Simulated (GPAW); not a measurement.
The system is CrF2.

```xyz
3
Lattice="3.0365 0.0000 0.0000 -1.5182 2.6297 0.0000 0.0000 0.0000 4.8985" Properties=species:S:1:pos:R:3 pbc="T T T"
Cr    0.0000    0.0000    0.0000
F     0.0000    1.7531    1.2344
F     1.5182    0.8766    3.6641
```

Measurements of this composition are mostly on another form, of space group No. 14.

Base run:

```yaml
Program: GPAW 26.7.0
Functional: RPBE
Potentials_or_basis: the program's PAW data sets (release 1.2.1) made for this functional
Cutoff: 800 eV
Basis: pw
k_mesh: 7 × 7 × 5
Occupations: fermi-dirac, width 0.05 eV
Spin: collinear spin, ferromagnetic start
Starting_moments: "[3.0, 0.0, 0.0] μB"
```

Its results: pressure 4.3 GPa; net moment 4.00 μB per cell; site moments Cr +3.51; F +0.04 μB; largest force 0.827 eV/Å.

Question: After a change of settings the same cell gave: pressure -0.2 GPa; net moment 4.00 μB per cell; site moments Cr +3.49; F +0.05 μB; largest force 1.037 eV/Å. Which change was it?
A. functional from RPBE to revPBE
B. functional from RPBE to PBE; potentials or basis from the program's PAW data sets (release 1.2.1) made for this functional to GPAW PAW data sets (gpaw-data 1.2.1)
C. functional from RPBE to LDA
D. functional from RPBE to PBEsol; potentials or basis from the program's PAW data sets (release 1.2.1) made for this functional to PAW data sets generated in the run's folder for this functional

Answer: B.

Caveats: a cell with one magnetic atom can't hold antiferromagnetic order, which such compounds often take; forces of over 1 eV/Å show positions far from the minimum, so gaps and moduli don't describe the material at rest (some runs).

Wall-clock times with 3 atoms in the input: LDA band structure, 53 s; revPBE band structure, 56 s; RPBE band structure, 56 s; PBE band structure, 59 s; PBEsol band structure, 60 s. They ran on one thread of Intel Xeon 6975P-C (Granite Rapids). Each time covers all that its run computed. The hosts were shared with other jobs, which can slow a run.
